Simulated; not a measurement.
Input

```yaml
crystal:
  lattice:
    - [2.3301404668, 0.0, 0.0]
    - [0.0, 2.3301404668, 0.0]
    - [0.0, 0.0, 2.3301404668]
  atoms:
    - { symbol: Co, position: [0.0, 0.0, 0.0] }
hamiltonian:
  xc: revpbe
  pseudopotentials:
    kind: paw
    paw:
      Co: "pseudopotentials/Co.paw"
basis:
  ecutwfc: 420
  fft_grid_basis: typed
kpoints:
  mp_grid: { grid: [15, 15, 15], shift: [0, 0, 0] }
magnetization:
  spin_polarized: false
scf:
  occupations: { method: fermi_dirac, width: 0.1 }
  lower_state_search: "off"
output:
  stress: true
```

Output

```
Engine: dft, aarch64-unknown-linux-gnu
Pseudopotentials: kind: paw
Pseudopotential: Co, paw, valence charge 17, recommended cutoff 420 eV (normal) 
Functional definition: revPBE
  parameter kappa = 1.245
  parameter beta = 0.06672455060314922
  exchange = pbe_x(kappa = kappa, mu = beta*pi^2/3)
  correlation = pbe_c(beta = beta)
Crystal: 1 atoms, lattice volume = 12.652 Å³
Basis set: ecut = 420 eV, 251 PW (Γ)
Bands: 13, of which v1, the nominal top of the filled ones, is band 9 counted from 1 (8 counted from 0)
Symmetry: 48 space group operations
Space group: Pm-3m (ITA 221), of the structure as read, at distance tolerance 2.3e-5 Å
k-points: 120 of 3375
Non-local potential: Co, projectors of the file, l = 0: 3, l = 1: 2, l = 2: 3, l = 3: 1
PAW form: soft (Blöchl's): semilocal exchange-correlation on the pseudo side does not see the compensation charge
PAW frozen core: Co, regenerated for the run's functional, and the local potential with it (the file was generated under x = pbe(κ = 0.804, μ = 0.2195149727645171), c = pbe(β = 0.06672455060314922))
PAW one-centre angular grid: Co, 590 points (default); XC on 64 Gauss nodes
Initial density: superposition of atomic densities (neutral atoms: chi_scale 0, normalization atom), corrected by the library's trained network
Initial wavefunctions: pseudopotential atomic-orbital guess
Functional: x = revpbe(κ = 1.245, μ = 0.2195149727645171), c = pbe(β = 0.06672455060314922)
SCF iter   1: F=—  HF=-5128.605142 eV  |F-HF|=—  |Δ(HF+E_count)|=         —  Δρ=3.76e-3  dr2=4.38e-4  ethr=1.77e-3  ⟨swp⟩=5.1  Hψ=7890  notcnv=0
SCF iter   2: F=—  HF=-5128.605327 eV  |F-HF|=—  |Δ(HF+E_count)|=   1.85e-4  Δρ=2.03e-3  dr2=1.89e-4  ethr=2.58e-6  ⟨swp⟩=2.2  Hψ=3529  notcnv=0
SCF iter   3: F=—  HF=-5128.605359 eV  |F-HF|=—  |Δ(HF+E_count)|=   3.20e-5  Δρ=4.92e-4  dr2=1.37e-5  ethr=1.11e-6  ⟨swp⟩=2.2  Hψ=1927  notcnv=0
SCF iter   4: F=—  HF=-5128.605355 eV  |F-HF|=—  |Δ(HF+E_count)|=   3.93e-6  Δρ=1.28e-4  dr2=1.35e-6  ethr=8.05e-8  ⟨swp⟩=2.8  Hψ=2611  notcnv=0
SCF iter   5: F=—  HF=-5128.605355 eV  |F-HF|=—  |Δ(HF+E_count)|=   1.54e-7  Δρ=5.22e-5  dr2=1.51e-7  ethr=7.93e-9  ⟨swp⟩=1.1  Hψ=1578  notcnv=0
SCF iter   6: F=-5128.605355 eV  HF=-5128.605355 eV  |F-HF|=2.58e-9  |Δ(HF+E_count)|=   2.95e-8  Δρ=7.84e-6  dr2=3.05e-9  ethr=5.88e-10  ⟨swp⟩=4.0  Hψ=4831  notcnv=0
SCF 1 converged in 6 iterations: F = -5128.605355 eV  dr2 = 3.05e-9
SCF converged after 6 iterations
Free energy (F): -5128.605355 eV
Harris-Foulkes:  -5128.605355 eV  (|F-HF|=2.58e-9)
Internal energy: -5128.502586 eV  (E = F + TS)
E sigma→0 (E₀):  -5128.553971 eV
Entropy (-TS):   -0.102769 eV (-102.769 meV/atom)
Fermi energy:    15.465003 eV
--- Per-component energies (eV) ---
  E_band       = -293.147108
  E_kinetic    = 453.819734
  E_local      = -3146.051600  (includes V_loc(G=0)·N_el)
  E_nonlocal   = 457.085570
  E_hartree    = 1319.495650
  E_xc         = -157.970194
  E_vxc        = -203.534382  (∫ρ·V_xc dr)
  E_paw        = -1521.223429  (= ΣΔE_a)
  E_vpaw       = -493.461733  (= ΣTr[D̂ρ^β])
  E_aug_tail   = 0.000110  (compensation charges beyond the density's cutoff)
  E_ewald      = -2533.625474
  E_core_change = -0.032954  (= ΣΔE_core)
  E_smearing   = -0.102769  (= −TS)
  E_closure    = 0.000000  (closes the sum)
  Σ components = -5128.605355   (vs F -5128.605355, Δ=0.00e0)
--- Stress (GPa, compression-positive) ---
       -6.000452       0.000000       0.000000
       -0.000000      -6.000452       0.000000
        0.000000       0.000000      -6.000452
  P = ⅓ Tr σ = -6.0005 GPa (-60.005 kbar)
```

Cost: the revPBE equation of state behind this took 1.1 s of wall time on 2 threads of Arm Neoverse N1. The host was shared with other jobs. The program was a development build.
